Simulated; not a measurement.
An input:

```yaml
crystal:
  lattice:
    - [0.0, 2.6961220968, 2.6961220968]
    - [2.6961220968, 0.0, 2.6961220968]
    - [2.6961220968, 2.6961220968, 0.0]
  atoms:
    - { symbol: Rh, position: [0.125, 0.125, 0.125] }
    - { symbol: Rh, position: [0.875, 0.875, 0.875] }
hamiltonian:
  xc: lda
  pseudopotentials:
    kind: paw_fr
    paw:
      Rh: "pseudopotentials/Rh.paw"
basis:
  ecutwfc: 420
  fft_grid_basis: typed
kpoints:
  mp_grid: { grid: [10, 10, 10], shift: [0, 0, 0] }
magnetization:
  noncollinear: true
  spin_orbit: true
scf:
  occupations: { method: fermi_dirac, width: 0.1 }
```

and its output:

```
Warning: the record states the generating functional pbe (its physics header spells it `PBE`), which answers neither for hamiltonian.xc's functional nor for the lda family's — results may be inconsistent (PPs are generated against a specific XC)
Engine: dft, x86_64-unknown-linux-gnu
Pseudopotentials: kind: paw_fr
Pseudopotential: Rh, paw_fr, valence charge 17, recommended cutoff 420 eV (normal) 
Functional definition: SPW92
  exchange = slater_x
  correlation = pw_c
non-collinear run that drives no moment, with spin-orbit: no starting moment large enough to seed its density (crystal.atoms[].spin), no starting occupations that ask for one, no magnetisation constraint and no magnetic field, so the semilocal B_xc is pinned to zero
Crystal: 2 atoms, lattice volume = 39.197 Å³
Basis set: ecut = 420 eV, 749 PW (Γ)
Bands: 42, of which v1, the nominal top of the filled ones, is band 34 counted from 1 (33 counted from 0)
Symmetry: 48 space group operations + 48 with time reversal
Magnetic group: BNS 227.129 (UNI 1631), of the structure as read, at distance tolerance 3.4e-5 Å
k-points: 47 of 1000
Projection manifold: j_resolved (fully-relativistic pseudo-atomic orbitals)
Non-local potential: Rh, projectors of the file, l = 0: 3, l = 1: 4, l = 2: 4, l = 3: 2
PAW form: soft (Blöchl's): semilocal exchange-correlation on the pseudo side does not see the compensation charge
PAW frozen core: Rh, regenerated for the run's functional, and the local potential with it (the file was generated under x = pbe(κ = 0.804, μ = 0.2195149727645171), c = pbe(β = 0.06672455060314922))
PAW one-centre angular grid: Rh, 590 points (default); XC on 64 Gauss nodes
Initial density: superposition of atomic densities (chi_scale 0.1, normalization cell)
Initial wavefunctions: pseudopotential atomic-orbital guess
Functional: x = slater, c = lda
SCF iter   1: F=—  HF=-12558.962861 eV  |F-HF|=—  |Δ(HF+E_count)|=         —  Δρ=8.89e-2  dr2=2.78e0  dr2_m=0.00e0 (ungated)  ethr=3.10e-3  |M|=0.00e0 ∫|m|=0.00e0 μB  |m|>n=0.0e0 m-floor=0.0e0 τ_xc=0.0e0  β_m=0.30  ⟨swp⟩=7.7  Hψ=4722  notcnv=0
spin=Noncollinear: Kerker preconditioning applied to the charge; magnetization (m_x, m_y, m_z) channels mix plain (no charge-response kernel on spin).
SCF iter   2: F=—  HF=-12558.442756 eV  |F-HF|=—  |Δ(HF+E_count)|=   5.20e-1  Δρ=5.32e-2  dr2=9.35e-1  dr2_m=0.00e0 (ungated)  ethr=3.10e-3  |M|=0.00e0 ∫|m|=0.00e0 μB  |m|>n=0.0e0 m-floor=0.0e0 τ_xc=0.0e0  β_m=0.49  ⟨swp⟩=3.0  Hψ=1721  notcnv=0
SCF iter   3: F=—  HF=-12558.192757 eV  |F-HF|=—  |Δ(HF+E_count)|=   2.50e-1  Δρ=1.27e-2  dr2=2.39e-2  dr2_m=0.00e0 (ungated)  ethr=2.75e-3  |M|=0.00e0 ∫|m|=0.00e0 μB  |m|>n=0.0e0 m-floor=0.0e0 τ_xc=0.0e0  β_m=0.75  ⟨swp⟩=2.0  Hψ=1618  notcnv=0
SCF iter   4: F=—  HF=-12558.196445 eV  |F-HF|=—  |Δ(HF+E_count)|=   3.69e-3  Δρ=3.87e-3  dr2=4.97e-3  dr2_m=0.00e0 (ungated)  ethr=7.03e-5  |M|=0.00e0 ∫|m|=0.00e0 μB  |m|>n=0.0e0 m-floor=0.0e0 τ_xc=0.0e0  β_m=0.86  ⟨swp⟩=2.1  Hψ=1938  notcnv=0
SCF iter   5: F=—  HF=-12558.195269 eV  |F-HF|=—  |Δ(HF+E_count)|=   1.18e-3  Δρ=3.51e-4  dr2=2.94e-5  dr2_m=0.00e0 (ungated)  ethr=1.46e-5  |M|=0.00e0 ∫|m|=0.00e0 μB  |m|>n=0.0e0 m-floor=0.0e0 τ_xc=0.0e0  β_m=0.93  ⟨swp⟩=2.0  Hψ=1371  notcnv=0
SCF iter   6: F=—  HF=-12558.195278 eV  |F-HF|=—  |Δ(HF+E_count)|=   9.31e-6  Δρ=7.78e-5  dr2=1.68e-6  dr2_m=0.00e0 (ungated)  ethr=8.64e-8  |M|=0.00e0 ∫|m|=0.00e0 μB  |m|>n=0.0e0 m-floor=0.0e0 τ_xc=0.0e0  β_m=0.97  ⟨swp⟩=2.3  Hψ=1714  notcnv=0
SCF iter   7: F=—  HF=-12558.195278 eV  |F-HF|=—  |Δ(HF+E_count)|=   7.62e-8  Δρ=2.00e-5  dr2=1.44e-7  dr2_m=0.00e0 (ungated)  ethr=2.94e-10  |M|=0.00e0 ∫|m|=0.00e0 μB  |m|>n=0.0e0 m-floor=0.0e0 τ_xc=0.0e0  β_m=0.98  ⟨swp⟩=3.0  Hψ=2793  notcnv=0
SCF iter   8: F=-12558.195278 eV  HF=-12558.195278 eV  |F-HF|=1.61e-9  |Δ(HF+E_count)|=   4.39e-9  Δρ=2.75e-6  dr2=2.68e-9  dr2_m=0.00e0 (ungated)  ethr=2.94e-10  |M|=0.00e0 ∫|m|=0.00e0 μB  |m|>n=0.0e0 m-floor=0.0e0 τ_xc=0.0e0  ⟨swp⟩=2.0  Hψ=1984  notcnv=0
SCF 1 converged in 8 iterations: F = -12558.195278 eV  dr2 = 2.68e-9
SCF converged after 8 iterations
Magnetization: |M| = 0.0000 μB,  M = (+0.0000, +0.0000, +0.0000) μB
Absolute magnetization: 0.0000 μB (∫|m|)
  site 0: m = (+0.0000, +0.0000, +0.0000) μB, |m| = 0.0000 μB  (R = 0.96 Å)
  site 1: m = (+0.0000, +0.0000, +0.0000) μB, |m| = 0.0000 μB  (R = 0.96 Å)
Free energy (F): -12558.195278 eV
Harris-Foulkes:  -12558.195278 eV  (|F-HF|=1.61e-9)
Internal energy: -12558.097394 eV  (E = F + TS)
E sigma→0 (E₀):  -12558.146336 eV
Entropy (-TS):   -0.097884 eV (-48.942 meV/atom)
Fermi energy:    14.213921 eV
--- Per-component energies (eV) ---
  E_band       = -454.893834
  E_kinetic    = 1145.376036
  E_local      = -4580.541861  (includes V_loc(G=0)·N_el)
  E_nonlocal   = 723.549455
  E_hartree    = 1679.586666
  E_xc         = -438.224409
  E_vxc        = -552.396869  (∫ρ·V_xc dr)
  E_paw        = -6931.801474  (= ΣΔE_a)
  E_vpaw       = -550.054716  (= ΣTr[D̂ρ^β])
  E_aug_tail   = 0.001472  (compensation charges beyond the density's cutoff)
  E_ewald      = -4157.294444
  E_core_change = 1.251166  (= ΣΔE_core)
  E_smearing   = -0.097884  (= −TS)
  E_closure    = -0.000000  (closes the sum)
  Σ components = -12558.195278   (vs F -12558.195278, Δ=0.00e0)
```

Run time: the run behind this (2 atoms in its input) took 3.8 s on 2 threads (processor not recorded). The program was a development build.
